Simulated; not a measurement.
A generator proposed this cell of CdSb2O2.

```yaml
crystal:
  lattice:
    - [6.97658, 0.00000, 0.00000]
    - [0.00000, 6.97658, 0.00000]
    - [0.00000, 0.00000, 4.02051]
  atoms:
    - { symbol: Cd, position: [0.00000, 0.00000, 0.00000] }
    - { symbol: Cd, position: [0.50000, 0.50000, 0.00000] }
    - { symbol: Sb, position: [0.37909, 0.87909, 0.00000] }
    - { symbol: Sb, position: [0.12091, 0.37909, 0.00000] }
    - { symbol: Sb, position: [0.62091, 0.12091, 0.00000] }
    - { symbol: Sb, position: [0.87909, 0.62091, 0.00000] }
    - { symbol: O, position: [0.17858, 0.67858, 0.50000] }
    - { symbol: O, position: [0.32142, 0.17858, 0.50000] }
    - { symbol: O, position: [0.82142, 0.32142, 0.50000] }
    - { symbol: O, position: [0.67858, 0.82142, 0.50000] }
```

Theory: DFT PBE, scalar-relativistic, plane waves, PAW. Cutoff 420 eV; k points 4×4×4 on the computed 10-atom cell (Γ-centred); Gaussian smearing, width 0.10 eV; no spin polarisation.

Energies over the elements count from the elements' standard structures at the same level (O₂ as a molecule), with no fitted energy shifts.

Problem. What does a single point on this coarse mesh give?

Solution. The pressure is 2.5 GPa (the mean over three directions, positive in compression), the largest force is 6.11 eV/Å, and the energy is +0.43 eV/atom against the elements. The shortest distance is 2.39 Å.

Problem. How much does it gain on relaxing, and where does it end?

Solution. Relaxing gains about 0.92 eV/atom (the start's value is from the coarse mesh, so the gain is rough) in 27 ionic steps and ends at −0.49 eV/atom on the finer mesh. The symmetry stays P4/mbm (No. 127). The volume per atom grows by 17.3 %, from 19.6 to 22.9 Å³. The shortest distance goes from 2.39 Å (Sb–Sb) to 2.04 Å (Sb–O). The ratio c/a of the conventional cell changes by a factor of 0.65. Conventional cell: a = 8.481 Å, c = 3.190 Å. Cd is surrounded by 4 Sb at 3.00 Å, 2 Cd at 3.19 Å and 8 O at 3.64 Å; Sb is surrounded by 2 O at 2.04 Å and 2 Cd at 3.00 Å; O is surrounded by 2 Sb at 2.04 Å, 3 O at 3.19–3.36 Å and 4 Cd at 3.64 Å.

The last run used a 6×6×12 mesh (in the run's order of axes) for its 10-atom cell and Gaussian smearing of 0.10 eV. Spin–orbit coupling, which can matter for Sb, is left out. The relaxation can't lower the symmetry of the start. A structure relaxed within its symmetry needn't be a true minimum.

Wall times with 10 atoms in the input, where recorded: PBE single point, 17 s; PBE cell relaxation (3 runs), 30 s to 7.5 min each. They ran on one thread of Arm Neoverse V1. Launch command: `dft run input.yaml --threads 1 --pin off --max-ram 2560MiB --backend cpu --events-out ev --progress --plain --runs-dir out`. The times give a sense of scale, and aren't a controlled comparison. The hosts were shared, and the program was a development build.
